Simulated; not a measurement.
Relaxation: CuH$_{2}$O$_{2}$

The command:

```bash
dft run input.yaml --threads 2 --pin off --max-ram 4096MiB --backend cpu --events-out ev --progress --plain --runs-dir out
```

input.yaml:

```yaml
crystal:
  lattice:
    - [5.536498, 0.0, 0.0]
    - [0.780925, -2.843802, 0.0]
    - [0.0, 0.0, 20.82185534]
  atoms:
    - { symbol: Cu, position: [0.634018, 0.16936, 0.57837123], spin: 1.0 }
    - { symbol: Cu, position: [0.364016, 0.812476, 0.44837062], spin: 1.0 }
    - { symbol: O, position: [0.882268, 0.531057, 0.57696601], spin: 0.0 }
    - { symbol: O, position: [0.119078, 0.445108, 0.45026301], spin: 0.0 }
    - { symbol: O, position: [0.398288, 0.779455, 0.58920342], spin: 0.0 }
    - { symbol: O, position: [0.592729, 0.192566, 0.4619961], spin: 0.0 }
    - { symbol: H, position: [0.985936, 0.483911, 0.53250513], spin: 0.0 }
    - { symbol: H, position: [0.014943, 0.489173, 0.40822491], spin: 0.0 }
    - { symbol: H, position: [0.187, 0.877411, 0.59177509], spin: 0.0 }
    - { symbol: H, position: [0.793536, 0.09069, 0.4640367], spin: 0.0 }
kpoints:
  mp_grid: { grid: [4, 6, 1], shift: [0.0, 0.5, 0.0] }
magnetization:
  spin_polarized: true
scf:
  occupations: { method: fermi_dirac, width: 0.0374 }
  lower_state_search: "off"
hamiltonian:
  pseudopotentials: { kind: paw }
  xc: r2scan
efield:
  axis: 3
  dipole_correction: true
basis:
  ecutwfc: 500
  fft_grid_basis: typed
relax:
  max_steps: 60
  f_tol: 0.03
output:
  forces: true
  stress: true
  eigenvalues: true
  bader: false
  populations: true
  elf: true
  write_potential: true
  volumetric_format: npy
  dos:
    e_range: [-12, 8]
    de: 0.05
    projected: { site_lists: { Cu: [Cu], H: [H], O: [O] } }
    method: { smearing: { sigma: 0.1, scheme: gaussian } }
  write_potential_components: true
  write_density: true
checkpoint:
  read: saved_state
```

Origin of the cell: a slab in vacuum, so it need not be a known compound.

The saved state is a converged single point of the same cell, with its larger moments on Cu1 up, Cu2 up.

Steps:

```csv
step,ΔF (meV/atom),max force component (eV/Å),SCF iterations,step was
1,0.0,4.444,33,accepted
2,-98.6,2.752,10,accepted
3,-116.0,2.280,10,accepted
4,-139.6,0.868,8,accepted
5,-144.2,0.369,7,accepted
6,-146.1,0.249,8,accepted
7,-147.0,0.262,7,accepted
8,-147.4,0.164,7,accepted
9,-147.6,0.057,6,accepted
10,-147.6,0.017,8,accepted
```

Step 1, with forces in eV/Å:

```xyz
10
Lattice="5.536 0.000 0.000 0.781 -2.844 0.000 0.000 0.000 20.822" Properties=species:S:1:pos:R:3:forces:R:3 pbc="T T T" step=1
Cu    3.642   -0.482   12.043   -0.802    0.243    0.400
Cu    2.650   -2.311    9.336    0.676    0.129    0.916
O     5.299   -1.510   12.014    1.394    0.048   -2.912
O     1.007   -1.266    9.375   -1.501   -0.178   -2.884
O     2.814   -2.217   12.268   -3.298   -1.016   -0.237
O     3.432   -0.548    9.620    3.189    0.790   -0.373
H     5.837   -1.376   11.088   -1.869   -0.467    2.876
H     0.465   -1.391    8.500    1.312    0.280    2.472
H     1.721   -2.495   12.322    4.444    1.127    0.044
H     4.464   -0.258    9.662   -3.544   -0.956   -0.301
```

Step 2, with forces in eV/Å:

```xyz
10
Lattice="5.536 0.000 0.000 0.781 -2.844 0.000 0.000 0.000 20.822" Properties=species:S:1:pos:R:3:forces:R:3 pbc="T T T" step=2
Cu    3.617   -0.486   12.030   -0.243    0.286    0.464
Cu    2.671   -2.297    9.400    0.272    0.032    0.518
O     5.264   -1.530   11.973    0.452   -0.122   -1.392
O     1.017   -1.251    9.371   -0.544    0.001   -1.193
O     2.825   -2.220   12.226   -2.241   -0.703    0.182
O     3.458   -0.536    9.578    1.358    0.306   -0.455
H     5.731   -1.412   11.083   -0.750   -0.184    1.474
H     0.480   -1.388    8.554    0.584    0.144    0.903
H     1.845   -2.471   12.473    2.752    0.693   -0.577
H     4.421   -0.261    9.540   -1.637   -0.453    0.073
```

Step 3, with forces in eV/Å:

```xyz
10
Lattice="5.536 0.000 0.000 0.781 -2.844 0.000 0.000 0.000 20.822" Properties=species:S:1:pos:R:3:forces:R:3 pbc="T T T" step=3
Cu    3.596   -0.489   12.068    0.237    0.175    0.180
Cu    2.688   -2.283    9.499   -0.041   -0.043    0.079
O     5.224   -1.557   12.003   -0.777   -0.304    1.653
O     1.027   -1.230    9.363    1.022    0.361    1.416
O     2.833   -2.226   12.127    0.945    0.240   -0.678
O     3.473   -0.529    9.550   -2.280   -0.696   -0.326
H     5.657   -1.443   11.183    0.874    0.236   -1.605
H     0.531   -1.364    8.584   -0.778   -0.207   -1.371
H     1.942   -2.460   12.306   -1.320   -0.367    0.592
H     4.359   -0.270    9.544    2.118    0.607    0.062
```

Step 4, with forces in eV/Å:

```xyz
10
Lattice="5.536 0.000 0.000 0.781 -2.844 0.000 0.000 0.000 20.822" Properties=species:S:1:pos:R:3:forces:R:3 pbc="T T T" step=4
Cu    3.538   -0.504   12.062    0.088   -0.028   -0.027
Cu    2.734   -2.268    9.461   -0.038    0.007    0.315
O     5.163   -1.590   12.049    0.142    0.058   -0.129
O     1.102   -1.187    9.424   -0.513   -0.140   -0.367
O     2.728   -2.257   11.959   -0.583   -0.126    0.291
O     3.501   -0.526    9.388    0.868    0.259   -0.197
H     5.678   -1.450   11.232   -0.067   -0.012    0.236
H     0.567   -1.329    8.628    0.176    0.041    0.240
H     1.900   -2.479   12.434    0.549    0.139   -0.331
H     4.419   -0.262    9.590   -0.623   -0.198   -0.031
```

Step 5, with forces in eV/Å:

```xyz
10
Lattice="5.536 0.000 0.000 0.781 -2.844 0.000 0.000 0.000 20.822" Properties=species:S:1:pos:R:3:forces:R:3 pbc="T T T" step=5
Cu    3.587   -0.492   12.020    0.027   -0.017    0.151
Cu    2.687   -2.279    9.499   -0.012    0.005    0.131
O     5.207   -1.578   12.033    0.037    0.020   -0.042
O     1.043   -1.202    9.460   -0.251   -0.067   -0.210
O     2.767   -2.247   11.944   -0.340   -0.079    0.167
O     3.465   -0.535    9.330    0.294    0.096   -0.194
H     5.741   -1.432   11.231   -0.045   -0.009    0.066
H     0.526   -1.341    8.654    0.077    0.017    0.171
H     1.955   -2.466   12.439    0.369    0.094   -0.249
H     4.353   -0.281    9.617   -0.158   -0.061    0.011
```

Step 6, with forces in eV/Å:

```xyz
10
Lattice="5.536 0.000 0.000 0.781 -2.844 0.000 0.000 0.000 20.822" Properties=species:S:1:pos:R:3:forces:R:3 pbc="T T T" step=6
Cu    3.640   -0.481   12.053   -0.033   -0.007    0.005
Cu    2.652   -2.285    9.514    0.090    0.023   -0.117
O     5.252   -1.568   12.073   -0.037   -0.010    0.150
O     0.989   -1.213    9.521    0.099    0.030    0.082
O     2.816   -2.236   11.934    0.249    0.067   -0.149
O     3.438   -0.539    9.198   -0.164   -0.033   -0.036
H     5.784   -1.421   11.272   -0.027   -0.007   -0.150
H     0.452   -1.359    8.734   -0.014   -0.005   -0.061
H     2.002   -2.458   12.397   -0.161   -0.046    0.119
H     4.306   -0.294    9.533   -0.003   -0.011    0.156
```

Step 7, with forces in eV/Å:

```xyz
10
Lattice="5.536 0.000 0.000 0.781 -2.844 0.000 0.000 0.000 20.822" Properties=species:S:1:pos:R:3:forces:R:3 pbc="T T T" step=7
Cu    3.653   -0.479   12.058   -0.081   -0.022   -0.051
Cu    2.646   -2.284    9.495    0.042    0.011   -0.076
O     5.262   -1.567   12.064    0.052    0.018    0.079
O     0.982   -1.212    9.504    0.116    0.029    0.065
O     2.830   -2.234   11.913   -0.028   -0.010    0.116
O     3.440   -0.537    9.199    0.152    0.053    0.145
H     5.770   -1.425   11.243   -0.010   -0.003   -0.053
H     0.448   -1.358    8.716   -0.051   -0.014   -0.006
H     2.023   -2.454   12.400    0.068    0.019   -0.076
H     4.276   -0.303    9.635   -0.262   -0.080   -0.139
```

Step 8, with forces in eV/Å:

```xyz
10
Lattice="5.536 0.000 0.000 0.781 -2.844 0.000 0.000 0.000 20.822" Properties=species:S:1:pos:R:3:forces:R:3 pbc="T T T" step=8
Cu    3.686   -0.470   12.071   -0.087   -0.020   -0.011
Cu    2.626   -2.289    9.461    0.048    0.012    0.066
O     5.298   -1.556   12.072    0.033    0.008   -0.009
O     0.969   -1.215    9.516    0.087    0.024    0.006
O     2.870   -2.223   11.926   -0.016   -0.007    0.016
O     3.419   -0.542    9.167    0.105    0.033    0.058
H     5.775   -1.423   11.229    0.020    0.005    0.026
H     0.400   -1.372    8.755   -0.055   -0.015   -0.039
H     2.052   -2.447   12.393    0.029    0.008   -0.033
H     4.235   -0.316    9.637   -0.164   -0.049   -0.079
```

Step 9, with forces in eV/Å:

```xyz
10
Lattice="5.536 0.000 0.000 0.781 -2.844 0.000 0.000 0.000 20.822" Properties=species:S:1:pos:R:3:forces:R:3 pbc="T T T" step=9
Cu    3.670   -0.474   12.062   -0.001    0.002    0.015
Cu    2.640   -2.286    9.471   -0.023   -0.007    0.003
O     5.288   -1.558   12.075    0.002    0.000   -0.017
O     0.985   -1.211    9.524   -0.002    0.000   -0.008
O     2.858   -2.226   11.915    0.020    0.004   -0.003
O     3.426   -0.540    9.169    0.058    0.018    0.010
H     5.779   -1.422   11.241   -0.010   -0.003    0.004
H     0.410   -1.370    8.765   -0.010   -0.003   -0.002
H     2.035   -2.451   12.369   -0.010   -0.003    0.017
H     4.240   -0.315    9.635   -0.023   -0.009   -0.019
```

Step 10, with forces in eV/Å:

```xyz
10
Lattice="5.536 0.000 0.000 0.781 -2.844 0.000 0.000 0.000 20.822" Properties=species:S:1:pos:R:3:forces:R:3 pbc="T T T" step=10
Cu    3.672   -0.473   12.065    0.002    0.001    0.000
Cu    2.638   -2.286    9.463    0.000    0.000   -0.001
O     5.289   -1.558   12.069   -0.017   -0.005    0.014
O     0.985   -1.211    9.517    0.002    0.001    0.003
O     2.858   -2.225   11.923    0.013    0.004    0.004
O     3.428   -0.540    9.162   -0.009   -0.002    0.007
H     5.782   -1.421   11.237    0.004    0.001   -0.011
H     0.403   -1.372    8.765   -0.005   -0.001   -0.004
H     2.040   -2.449   12.385   -0.004   -0.001   -0.008
H     4.235   -0.318    9.642    0.014    0.003   -0.003
```

```
Free energy lowered by                                  : 147.6 meV/atom
Final pressure                                          : -0.43 GPa
Relaxation steps listed                                 : 10
Gap on the mesh                                         : 1.15 eV
Site moments at the end (small spheres, which read low) : Cu1 +0.7, Cu2 +0.7 μB
Total moment                                            : 2.00 μB
```

Caveats: stress and pressure are means over slab and vacuum; the SCF threshold is looser than advised for a stress; the exchange-correlation potential is rough where the density is thin; the magnetic state was chosen at the start cell and may not be the lowest after relaxing.

Time: 26 min on 2 threads of Arm Neoverse N1, with other jobs on the host, peak memory 1.5 GiB, from a saved density.
